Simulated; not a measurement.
The cell is B2SbN, ordered on the zincblende lattice (I-42d) with 8 atoms a cell; cell and atoms were relaxed with r2SCAN. The symmetry is I-42d (No. 122, tetragonal); conventional cell a = 4.528 Å, c = 8.619 Å, 11.04 Å³ an atom. Around N lie 4 B at 1.70 Å; around B lie 2 N at 1.70 Å and 2 Sb at 2.24 Å; around Sb lie 4 B at 2.24 Å and 4 Sb at 3.13 Å.

```xyz
8
Lattice="-2.2639 2.2639 4.3094 2.2639 -2.2639 4.3094 2.2639 2.2639 -4.3094" Properties=species:S:1:pos:R:3 pbc="T T T"
N     0.0000    0.0000    0.0000
B     1.5993    1.1320    3.2320
N     2.2639    0.0000    2.1547
B    -1.1320    1.5993    5.3867
Sb    0.0000    0.0000    4.3094
B     0.6647    1.1320   -1.0773
Sb    0.0000    2.2639    2.1547
B     1.1320   -1.5993    5.3867
```

3 runs of the program on this cell differ in the functional (and in the settings that go with it). Levels are in eV from each run's valence top; v1 is the last filled band, c1 the first empty one.

Run A, mean stress -3.5 GPa (compression positive):
```
point     v2     v1    c1    c2
    Γ  -0.64  -0.63  2.65  2.85
    X  -0.39  -0.39  3.91  3.91
    P  -1.21  -1.21  4.32  4.32
    N  -1.82  -0.19  4.30  5.51
    M  -0.66  -0.66  3.52  3.52
    S  -1.29  -0.32  3.43  4.62
```

Run B, mean stress -3.5 GPa (compression positive):
```
point     v2     v1    c1    c2
    Γ  -0.63  -0.61  1.97  2.15
    X  -0.38  -0.38  3.22  3.22
    P  -1.19  -1.19  3.62  3.62
    N  -1.79  -0.19  3.61  4.80
    M  -0.67  -0.67  2.82  2.82
    S  -1.27  -0.33  2.76  3.92
```

Run C, mean stress +1.3 GPa (compression positive):
```
point     v2     v1    c1    c2
    Γ  -0.51  -0.51  1.26  1.49
    X  -0.35  -0.35  2.44  2.44
    P  -1.11  -1.11  2.83  2.83
    N  -1.65  -0.19  2.81  3.97
    M  -0.60  -0.60  2.06  2.06
    S  -1.15  -0.29  2.03  3.14
```

Question: Match the runs to PBE, HSE06, PBE0.

Answer: A is PBE0, B is HSE06, C is PBE. In order of the gap: PBE 1.23, HSE06 1.92, PBE0 2.61 eV.

Values at 0 K without nuclear motion; spin polarisation is off, and the phase may be a hypothetical one.

Spin-orbit coupling is left out, which matters wherever the heavy atoms make up the band edges.

The program warns that its thresholds are loose for a hybrid's stress.

The meshes of the hybrids are coarse, so their gaps aren't converged to the digits shown.

Wall time of the runs with 8 atoms in the input: PBE band structure, 17 s; r2SCAN relaxation, 85 s; PBE relaxation, 95 s; PBE0 single point, 3.4 min; HSE06 single point, 4.3 min. They ran on 4 threads of Intel Xeon at 2.5 GHz (Skylake/Cascade Lake). Launch command: `dft run input.yaml --threads 4 --pin off --max-ram 6451MiB --backend cpu --events-out ev --progress --plain --runs-dir out`. This isn't a like-for-like benchmark. The hosts were shared with other jobs. The program was a development build.
